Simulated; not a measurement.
In₂O₃ on the sites of β-Ga2O3 (relaxed group C2/m), relaxed with r2SCAN. Space group C2/m (No. 12), monoclinic; a = 12.125 Å, b = 3.305 Å, c = 6.862 Å, β = 106.3° in the conventional setting, 13.20 Å³ an atom. In has 6 O at 2.06–2.30 Å; In has 6 O at 2.07–2.51 Å; O has 3 In at 2.06–2.07 Å; O has 4 In at 2.12–2.25 Å; O has 5 In at 2.12–2.51 Å.

The questions ask for values computed with a PAW code on this geometry. (Calculated; non-magnetic; the phase may be known or hypothetical.)

Given (8×8×4 mesh): The PBE gap is indirect, 0.99 eV (M₂ to Γ), below the direct gap of 1.04 eV at Γ.

Problem. What does PBE+SOC give for the gap (8×8×4 mesh)?

Solution. With PBE+SOC the valence top lies at k = (-1/2, -1/2, 0.490) and the conduction bottom at Γ, 0.99 eV higher; the smallest vertical gap, at Γ, is 1.04 eV. The gap differs by 0.00 eV from PBE's.

Problem. What does HSE06 give for the gap (4×4×2 mesh)?

Solution. The HSE06 gap is indirect, 2.52 eV (M₂ to Γ), below the direct gap of 2.59 eV at Γ. The gap differs by +1.53 eV from PBE's.

Problem. Order these levels by the gap that they give, smallest first.
A. HSE06
B. r2SCAN
C. PBE
D. PBE0

Solution. C (0.99 eV), B (1.56 eV), A (2.52 eV), D (3.22 eV).

Problem. Relaxed again with PBEsol, is the cell stable at the zone centre, and where do its optical modes lie?

Solution. All optical modes at Γ are real, from 44 to 625 cm⁻¹ without the longitudinal term; this says nothing of other wave vectors. With the long-range field the highest mode reaches 669 cm⁻¹. By the program's warning the force constants, and with them frequencies and ε⁰, aren't converged on this mesh.

Problem. What do these levels agree on?

Solution. r2SCAN covers 37 % of the step from PBE to HSE06. Spin-orbit coupling moves the least or the direct gap by up to 0.01 eV, so it can be left out where a tenth of an eV counts. All these functionals give a gap of the same kind, indirect.

Only the levels marked +SOC include spin-orbit coupling.

Coordinates of k points refer to the reciprocal vectors of the primitive cell of the runs.

The meshes of the hybrids are coarse, so their gaps aren't converged to the digits shown.

For a response run the program warns that the ground state's bands aren't all converged, so ε∞ carries an extra error.

Run times: 9 timed runs behind this took 17 s to 3.9 min of wall time each (median 90 s), on 2 threads of AMD EPYC 7R13 (Zen 3), plus one NVIDIA H100 GPU for 4 of the runs. Of these: PBE band structure (10 atoms), 17 s on 2 threads; r2SCAN single point (10 atoms), 26 s on 2 threads; HSE06 single point (10 atoms), 90 s on one NVIDIA H100 GPU, with 2 threads; PBE relaxation (10 atoms), 2.8 min on 2 threads; PBEsol phonon run, 3.1 min on one NVIDIA H100 GPU, with 2 threads; r2SCAN relaxation (10 atoms), 3.9 min on 2 threads. This isn't a like-for-like benchmark. The hosts were shared with other jobs. The program was a development build.
